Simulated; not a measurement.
Level of theory: DFT PBE, scalar-relativistic, plane waves, PAW. All cells share a 420 eV cutoff and Γ-centred k meshes spaced at most about 0.3 Å⁻¹ (about 0.25 or finer for metals, 2π included). No spin polarisation.

Each guess is relaxed in cell and atoms at zero pressure, on a coarse mesh first where it starts far from rest and then on a converged one. The steps can't lower the symmetry of the start, but it can rise. Energies are static (0 K, no zero-point motion).

Two unrelaxed guesses for Al₄GeRu:

A.

```xyz
6
Lattice="3.4955 0.0000 0.0000 -1.7477 3.0272 0.0000 0.0000 0.0000 7.5966" Properties=species:S:1:pos:R:3 pbc="T T T"
Al    0.0000    2.0181    5.6552
Al    0.0000    2.0181    1.9414
Al    1.7478    1.0090    5.6552
Al    1.7478    1.0090    1.9414
Ge    0.0000    0.0000    3.7983
Ru    0.0000    0.0000    0.0000
```

B.

```xyz
6
Lattice="4.7810 0.0000 0.0000 -2.3905 4.1405 0.0000 0.0000 0.0000 5.0958" Properties=species:S:1:pos:R:3 pbc="T T T"
Al    0.0000    2.7603    1.4266
Al    0.0000    2.7603    3.6692
Al    2.3905    1.3801    3.6692
Al    2.3905    1.3801    1.4266
Ge    0.0000    0.0000    0.0000
Ru    0.0000    0.0000    2.5479
```

Problem. Do they relax into the same structure? If not, which is lower?

Solution. Yes. Both fall into one structure. A: P6/mmm at 13.4 Å³/atom → P6/mmm at 15.9 Å³/atom; B: P6/mmm at 16.8 Å³/atom → P6/mmm at 15.9 Å³/atom. Conventional cell: a = 4.588 Å, c = 5.233 Å. Al has 5 Al at 2.58–2.66 Å, 3 Ru at 2.95 Å and 3 Ge at 2.96 Å; Ge is surrounded by 2 Ru at 2.62 Å and 12 Al at 2.96 Å; around Ru lie 2 Ge at 2.62 Å and 12 Al at 2.95 Å.

```cif
data_structure
_symmetry_space_group_name_H-M 'P6/mmm'
_symmetry_Int_Tables_number 191
_cell_length_a 4.5882
_cell_length_b 4.5882
_cell_length_c 5.2326
_cell_angle_alpha 90.000
_cell_angle_beta 90.000
_cell_angle_gamma 120.000
_cell_volume 95.40
loop_
_atom_site_label
_atom_site_type_symbol
_atom_site_symmetry_multiplicity
_atom_site_Wyckoff_symbol
_atom_site_fract_x
_atom_site_fract_y
_atom_site_fract_z
_atom_site_occupancy
Al1 Al 4 h 0.33333 0.66667 0.25387 1
Ge1 Ge 1 a 0.00000 0.00000 0.00000 1
Ru1 Ru 1 b 0.00000 0.00000 0.50000 1
```

Cells without such a test can be saddle points. Shaken at random and relaxed again, the end of A falls into a cell with space group P1 (No. 1), 0.30 eV/atom lower and the lowest form computed, so it is a saddle point or a shallow minimum. Even the lowest of the cells shown lies +0.10 eV/atom against the elements. Some structure types and database cells were kept out of the candidates from the start, so a known form may be missing.
